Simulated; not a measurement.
Is this FeSb result the lowest state?

We look at FeSb: a test cell of our own (not relaxed), with 8 atoms per cell.

Level of theory: DFT, PBE, JTH PAW, plane waves, scalar-relativistic.

```yaml
crystal:
  lattice:
    - [5.424726804, 0.0, 0.0]
    - [0.0, 5.395172032, 0.0]
    - [0.0, 0.0, 5.4040702]
  atoms:
    - { symbol: Fe, position: [0.00106657, 0.00513624, -0.00075228], spin: 4 }
    - { symbol: Fe, position: [0.00075465, 0.50529046, 0.49855178], spin: -4 }
    - { symbol: Fe, position: [0.4991914, 0.00470792, 0.50107539], spin: 4 }
    - { symbol: Fe, position: [0.50674112, 0.50279106, 0.00419955], spin: -4 }
    - { symbol: Sb, position: [0.5000497, 0.49864956, 0.49895787] }
    - { symbol: Sb, position: [0.50495792, 0.00027932, 0.00280282] }
    - { symbol: Sb, position: [-0.00071631, 0.50010586, 0.00396438] }
    - { symbol: Sb, position: [0.00477199, 1.605e-05, 0.50626179] }
hamiltonian:
  xc: pbe
  pseudopotentials: { kind: paw, source: jth }
kpoints:
  mp_grid: { grid: [1, 1, 1], shift: [0, 0, 0] }
magnetization:
  spin_polarized: true
scf:
  occupations: { method: fermi_dirac }
  convergence: { dm_fallback: { after: 1 } }
```

Settings in force: cutoff 1950 eV, smearing width 0.1 eV; switch to direct minimisation after 1 iteration, default search for lower states.

The run converged after 14 iterations in all: antiferromagnetic, site moments Fe1 3.22, Fe2 -3.23, Fe3 3.22, Fe4 -3.23 μB, total -0.01 μB per cell.

One k-point is far from converged for this cell: the case tests the SCF and predicts nothing for the material.

Site moments are taken inside atomic spheres and don't add up to the total.

**Question.** Has the SCF ended in the lowest solution? If not, by how much is it too high?

**Answer.** No. A state 94.1 meV/atom (0.752 eV per cell) lower exists in this cell: ferromagnetic, site moments Fe1 -3.36, Fe2 -3.36, Fe3 -3.36, Fe4 -3.36 μB, total -13.94 μB per cell. It was reached from: standard search for lower states [Fe1 4.00, Fe2 -4.00, Fe3 4.00, Fe4 -4.00 μB]. Orders that need a larger cell or non-collinear spins weren't tried. Sign patterns typed on Fe1 Fe2 Fe3 Fe4: +-+-; other orders that fit weren't typed. No run without spin polarisation was made.

Run times: of two timed runs behind this (PBE single point; inputs of 8 atoms), the shorter took 82 s of wall time and the longer 4.5 min, on 4 threads (processor not recorded). The program was a development build.
